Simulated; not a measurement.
Relaxing C

Level of theory: DFT PBEsol, scalar-relativistic, plane waves, PAW.

C was placed on the alpha-mercury structure type (R-3m, No. 166), at a guessed volume.

The final relaxation ran on this input, with the default PAW datasets:

```yaml
crystal:
  lattice:
    - [1.7644419122, 0.0, 0.0]
    - [0.0, 1.7644419122, 0.0]
    - [0.0, 0.0, 1.7644419122]
  atoms:
    - { symbol: C, position: [0.0, 0.0, 0.0] }
basis:
  ecutwfc: 420
kpoints:
  mp_grid: { grid: [30, 30, 30] }
hamiltonian:
  xc: pbesol
scf:
  occupations: { method: gaussian, width: 0.1 }
output:
  forces: true
  stress: true
  eigenvalues: true
relax:
  adjacent_minimum: "off"
  f_tol: 0.01
  max_steps: 80
  cell: { stress_tol: 0.05 }
```

It can be run as:

```bash
dft run input.yaml --threads 1 --pin off --backend cpu --events-out ev --progress --plain --runs-dir out  # memory cap (--max-ram) not shown
```

The program printed at the end:

```
SCF converged after 3 iterations
Free energy (F): -244.096876 eV
Harris-Foulkes:  -244.096876 eV  (|F-HF|=1.48e-12)
Internal energy: -244.095214 eV  (E = F + TS)
E sigma→0 (E₀):  -244.096045 eV
Entropy (-TS):   -0.001661 eV (-1.661 meV/atom)
Fermi energy:    14.874948 eV
--- Per-component energies (eV) ---
  E_band       = 24.007848
  E_kinetic    = 87.553187
  E_local      = -36.646610  (includes V_loc(G=0)·N_el)
  E_nonlocal   = 26.886822
  E_hartree    = 5.652841
  E_xc         = -47.730543
  E_vxc        = -59.403871  (∫ρ·V_xc dr)
  E_paw        = -94.478209  (= ΣΔE_a)
  E_vpaw       = -5.687368  (= ΣTr[D̂ρ^β])
  E_aug_tail   = 0.000006  (compensation charges beyond the density's cutoff)
  E_ewald      = -185.353808
  E_core_change = 0.021101  (= ΣΔE_core)
  E_smearing   = -0.001661  (= −TS)
  E_closure    = 0.000000  (closes the sum)
  Σ components = -244.096876   (vs F -244.096876, Δ=0.00e0)
--- Forces (eV/Å), atoms counted from 1 ---
  atom   1  C      0.00000000     0.00000000     0.00000000
  max |Σ_I F_I| component: 3.08e-33 eV/Å
--- Stress (GPa, compression-positive) ---
       -0.016301       0.000000       0.000000
        0.000000      -0.016301       0.000000
        0.000000       0.000000      -0.016301
  P = ⅓ Tr σ = -0.0163 GPa (-0.163 kbar)
--- Relaxed structure (3 steps of the walk, 3 accepted, 1 SCFs on fresh bases) ---
  F+E_penalty+E_count = -244.09687564 eV   max|allowed force component| = 0.000e0 eV/Å   (the final SCF, on the basis selected at the relaxed cell)
  cell:  # Å, volume = 5.4832 Å³
    - [1.763377, 0.000000, 0.0]
    - [0.000000, 1.763377, 0.000000]
    - [0.0, 0.000000, 1.763377]
  atoms:
    - { symbol: C, position: [0.0, 0.0, 0.0] }
```

Total energies depend on the potentials used, so only differences within one code and one set of settings carry meaning.

The result has space group Pm-3m (No. 221). C is coordinated by 6 C at 1.76 Å.

It lies 2.60 eV/atom above the element's standard state at the same level.

The k mesh leaves about 4 meV/atom of noise in metals.

A structure relaxed within its symmetry needn't be a true minimum.

Wall time of the runs, where recorded: PBEsol single point, 0.32 s; PBEsol cell relaxation (2 runs), 4.3 to 6.6 s each. They ran on one thread (processor not recorded). This isn't a like-for-like benchmark. The program was a development build.
